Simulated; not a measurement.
Theory: DFT PBE, scalar-relativistic, plane waves, PAW. Settings: cutoff 420 eV, Γ-centred meshes spaced at most about 0.3 Å⁻¹, and about 0.25 Å⁻¹ or finer for metals (2π included), Gaussian smearing. No spin polarisation.

Each guess is relaxed in cell and atoms at zero pressure, on a coarse mesh first where it starts far from rest and then on a converged one. The steps can't lower the symmetry of the start, but it can rise. Energies are static (0 K, no zero-point motion).

Two unrelaxed guesses for InSbTe3:

A.

```cif
data_structure
_symmetry_space_group_name_H-M 'Pm-3m'
_symmetry_Int_Tables_number 221
_cell_length_a 5.5365
_cell_length_b 5.5365
_cell_length_c 5.5365
_cell_angle_alpha 90.000
_cell_angle_beta 90.000
_cell_angle_gamma 90.000
_cell_volume 169.71
loop_
_atom_site_label
_atom_site_type_symbol
_atom_site_symmetry_multiplicity
_atom_site_Wyckoff_symbol
_atom_site_fract_x
_atom_site_fract_y
_atom_site_fract_z
_atom_site_occupancy
In1 In 1 b 0.50000 0.50000 0.50000 1
Sb1 Sb 1 a 0.00000 0.00000 0.00000 1
Te1 Te 3 c 0.00000 0.50000 0.50000 1
```

B.

```cif
data_structure
_symmetry_space_group_name_H-M 'Immm'
_symmetry_Int_Tables_number 71
_cell_length_a 5.6949
_cell_length_b 7.2136
_cell_length_c 8.7499
_cell_angle_alpha 90.000
_cell_angle_beta 90.000
_cell_angle_gamma 90.000
_cell_volume 359.45
loop_
_atom_site_label
_atom_site_type_symbol
_atom_site_symmetry_multiplicity
_atom_site_Wyckoff_symbol
_atom_site_fract_x
_atom_site_fract_y
_atom_site_fract_z
_atom_site_occupancy
In1 In 2 a 0.00000 0.00000 0.00000 1
Sb1 Sb 2 c 0.00000 0.00000 0.50000 1
Te1 Te 4 j 0.50000 0.00000 0.70078 1
Te2 Te 2 b 0.50000 0.00000 0.00000 1
```

Question: Do they relax into the same structure? If not, which is lower?

Answer: No. B ends lower, by 0.52 eV/atom. A: Pm-3m at 33.9 Å³/atom → Pm-3m (cubic perovskite type) at 35.5 Å³/atom; B: Immm at 35.9 Å³/atom → Immm at 35.1 Å³/atom. Counting Te atoms around In and Sb (those within 1.25 times the shortest such distance or 1.15 times the sum of covalent radii, 1.27 where that leaves under three; a plus sign parts nearer from farther groups; the shortest distance is added where it exceeds 1.18 times the sum of covalent radii), the end of A has In 6, Sb 12 from 4.0 Å and the end of B has In 2+4, Sb 6. The end of B holds Te–Te pairs (shortest 2.89 Å); in the end of A the shortest Te–Te distance is 3.97 Å. End of A. Conventional cell: a = 5.621 Å. In is surrounded by 6 Te at 2.81 Å; Sb is surrounded by 12 Te at 3.97 Å (long against the sum of covalent radii); Te is surrounded by 2 In at 2.81 Å, 4 Sb at 3.97 Å and 8 Te at 3.97 Å. End of B. Conventional cell: a = 5.850 Å, b = 6.128 Å, c = 9.793 Å. In has 2 Te at 2.92 Å and 4 Te at 3.39 Å; Sb is surrounded by 2 Te at 3.06 Å and 4 Te at 3.26 Å; Te on a site of symmetry mm2 has 1 Te at 2.89 Å, 2 Sb at 3.26 Å, 2 In at 3.39 Å and 1 Te at 3.45 Å; 1 more site not described.

Ends held by symmetry can be saddle points. Neither end is the lowest form computed: that has space group P3m1 (No. 156) and lies 213 meV/atom below the better end. These runs have no spin–orbit coupling, which can matter for Sb and Te. Some candidate types were left out of the draw beforehand, so a known form may be missing.
